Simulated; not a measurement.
Method: DFT PBE, scalar-relativistic, plane waves, PAW. Settings: cutoff 420 eV, Γ-centred meshes spaced at most about 0.3 Å⁻¹ (2π included), Gaussian smearing. No spin polarisation.

Each guess is relaxed in cell and atoms at zero pressure, on a coarse mesh first where it starts far from rest and then on a converged one. The steps can't lower the symmetry of the start, but it can rise. Energies are static (0 K, no zero-point motion).

This guess for PbS isn't its lowest structure:

```cif
data_structure
_symmetry_space_group_name_H-M 'P 1'
_symmetry_Int_Tables_number 1
_cell_length_a 6.3854
_cell_length_b 6.3854
_cell_length_c 6.3854
_cell_angle_alpha 148.354
_cell_angle_beta 148.354
_cell_angle_gamma 45.363
_cell_volume 71.44
loop_
_atom_site_label
_atom_site_type_symbol
_atom_site_fract_x
_atom_site_fract_y
_atom_site_fract_z
_atom_site_occupancy
Pb1 Pb 0.54200 0.54200 0.00000 1
Pb2 Pb 0.29200 0.79200 0.50000 1
S1 S 0.95800 0.95800 0.00000 1
S2 S 0.70800 0.20800 0.50000 1
```

Q: Where does the relaxation end?

A: I4_1md at 17.9 Å³/atom → I4_1md at 27.2 Å³/atom. Conventional cell: a = 3.868 Å, c = 14.561 Å. Pb has 6 S at 2.99–3.10 Å; S has 6 Pb at 2.99–3.10 Å.

```cif
data_structure
_symmetry_space_group_name_H-M 'P 1'
_symmetry_Int_Tables_number 1
_cell_length_a 7.7775
_cell_length_b 7.7775
_cell_length_c 7.7775
_cell_angle_alpha 151.202
_cell_angle_beta 151.202
_cell_angle_gamma 41.180
_cell_volume 108.93
loop_
_atom_site_label
_atom_site_type_symbol
_atom_site_fract_x
_atom_site_fract_y
_atom_site_fract_z
_atom_site_occupancy
Pb1 Pb 0.04171 0.04171 0.00000 1
Pb2 Pb 0.79171 0.29171 0.50000 1
S1 S 0.45829 0.45829 0.00000 1
S2 S 0.20829 0.70829 0.50000 1
```

Q: How far does this end lie above the lowest form of PbS relaxed in the same way, and what is that form?

A: It lies 130 meV/atom above the lowest of the 10 forms computed, a structure that the Crystallography Open Database (COD) lists, of the rock salt type. Space group Fm-3m (No. 225), cubic, a = 6.010 Å. Around Pb lie 6 S at 3.00 Å; S has 6 Pb at 3.00 Å. That form has 27.1 Å³/atom and a gap of 0.49 eV on its mesh; the guess's end has 0.75 eV. Counting S atoms around Pb (those within 1.25 times the shortest such distance or 1.15 times the sum of covalent radii; the shortest distance is added where it is long for a bond), the guess's end and the lowest form both have Pb 6 from 3.0 Å.

These runs have no spin–orbit coupling, which can matter for Pb. Kohn–Sham gaps at this level usually fall short of measured ones. The missing spin–orbit coupling can work the other way here. Some types were kept out of the candidates beforehand, so the set may lack a known form.

The relaxation mostly relieves compression and keeps the starting framework: lead ends in a trigonal prism of sulfur, as in the TaAs type, instead of the octahedron of galena. Coordination number, bond lengths and volume per atom nearly match those of rock salt, so the 130 meV/atom penalty reflects how the neighbours are arranged rather than how many there are or how densely they pack.

Prisms bring some sulfur ions closer together than octahedra do, which costs electrostatic and repulsive energy. They also lack the collinear S–Pb–S links through which the p orbitals overlap well along three perpendicular axes. Both effects probably contribute, though the total energies can't separate them. The rock salt ground state agrees with the known structure of PbS, in which the Pb 6s pair causes no static off-centring.

The less stable form has the wider gap, so gap width is no guide to stability here. Whether the prismatic form is a true local minimum remains open, since distortions that break its symmetry were not tested.
